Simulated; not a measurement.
A set of 12 reactions (ligand exchange), with CCSD(T)/CBS values in kJ/mol:

| reaction | ΔE |
| --- | --- |
| `N[Si@H](F)S[Si@@H](N)O` + `N[SiH](N)Cl` → `N[Si@H](F)N[Si@@H](N)Cl` + `N[SiH](O)S` | 3.9 |
| `[F][GeH2][InH2]` + H₂S → `[F][GeH2][SH]` + `[InH3]` | -1.7 |
| `C[SiH2][SnH2][CH3]` + `CC(=O)O` → `C[SiH2]OC(C)=O` + `[CH3][SnH3]` | -59.9 |
| `BBC=C` + HI → `C=CBI` + BH₃ | -88.4 |
| `O=CC[SiH](O)Cl` + `O[SiH](O)S` → `O[SiH](O)S[SiH](O)Cl` + `CC=O` | -69.3 |
| `O=C[SiH](O)CO` + HCl → `O=C[SiH](O)Cl` + CH₃OH | -115.8 |
| `[CH3][GeH2][TeH]` + `OC=S` → `[CH3][GeH2][O]C=S` + H₂Te | 32.4 |
| `BC[SiH2]S[SiH3]` + `CC(N)=O` → `BNC(C)=O` + `C[SiH2]S[SiH3]` | -100.8 |
| `BN([SiH3])[SiH2]Cl` + H₂S → `S[SiH2]Cl` + `BN[SiH3]` | -5.5 |
| `C[SiH2][AlH][F]` + CH₃SH → `C[S][AlH][F]` + `C[SiH3]` | -113.1 |
| `O=CC[SiH](O)Cl` + HBr → `O[SiH](Cl)Br` + `CC=O` | -92.0 |
| `[Li][Br]` + HI → `[Li][I]` + HBr | -1.6 |

Program: an electronic-structure code. Geometries: PBE0-D4/def2-TZVP. ΔE: electronic, gas phase. CBS: MP2 limit from def2 TZ/QZ plus the TZ coupled-cluster correction, frozen cores. This one scheme is used for every species. Functionals use def2-TZVPP. B3LYP here is the variant with VWN-RPA as its local correlation; programs differ in this. Elements past krypton have def2 core potentials. For Br, Ge, I, In, Li, Sn, Te outer-core shells are correlated without core-valence functions, which leaves a few kJ/mol of doubt a bond. Scalar relativity is left out up to krypton. One conformer a species, not always the lowest.

**Question.** Give the mean, mean absolute and largest difference (level minus CCSD(T)/CBS, kJ/mol) for: PBE-D4, r2SCAN-D4, PBE0-D4, B3LYP-D4, ωB97X-V, PBE, r2SCAN, PBE0, HF/def2-TZVPP, CCSD(T)/def2-TZVPP, MP2/def2-QZVPP, SCS-MP2/def2-QZVPP, MP2/CBS(def2), CCSD/CBS(def2). (Best estimate.)

**Answer.** The calculation gave: 
```
             level  mean  mean absolute  largest
            PBE-D4   6.1            8.6     17.0
         r2SCAN-D4   0.6            3.6     10.4
           PBE0-D4   3.8            6.1     11.3
          B3LYP-D4   0.9            2.7     10.0
           ωB97X-V   0.2            3.8     10.9
               PBE   5.1            8.3    -19.2
            r2SCAN   0.3            3.6     10.8
              PBE0   2.8            5.9    -15.0
     HF/def2-TZVPP  -9.4           10.9    -24.0
CCSD(T)/def2-TZVPP  -0.3            3.9     -8.5
    MP2/def2-QZVPP  -2.9            4.3    -13.8
SCS-MP2/def2-QZVPP  -3.8            4.1     -8.8
     MP2/CBS(def2)  -2.6            5.2    -14.5
    CCSD/CBS(def2)  -0.5            1.7     -5.0
```

The largest T1 diagnostic in the set is 0.018, for `OC=S` (customary mark 0.02).

CCSD(T)/CBS is a level of theory with its own doubt, and the functionals carry their triple-zeta basis error, so these figures describe this set and don't rank the functionals.

Wall times of runs on species here (2 to 14 atoms): PBE-D4/def2-TZVPP single point (43 runs), 0.2 to 14 s each on 2 to 4 threads, plus one NVIDIA H100 GPU for 5 of the runs; B3LYP-D4/def2-TZVPP single point (43 runs), 0.25 to 13 s each on 2 to 4 threads, plus one NVIDIA H100 GPU for 5 of the runs; wB97X-V/def2-TZVPP single point (43 runs), 0.45 to 19 s each on 2 to 4 threads, plus one NVIDIA H100 GPU for 5 of the runs; CCSD(T)/def2-QZVPP single point (13 runs), 0.95 to 87 s each on 2 to 4 threads, plus one NVIDIA H100 GPU for one of the runs; PBE0-D4/def2-TZVP relaxation (43 runs), 0.6 s to 3.8 min each on 2 to 4 threads, plus one NVIDIA H100 GPU for 5 of the runs; PBE0-D4/def2-TZVP vibrational analysis (33 runs), 1.5 s to 2.8 min each on 2 to 4 threads. They ran on various AMD EPYC, Arm Neoverse and Intel Xeon processors (where recorded). Some hosts and some GPUs were shared, so the times are rough. The program was a development build.
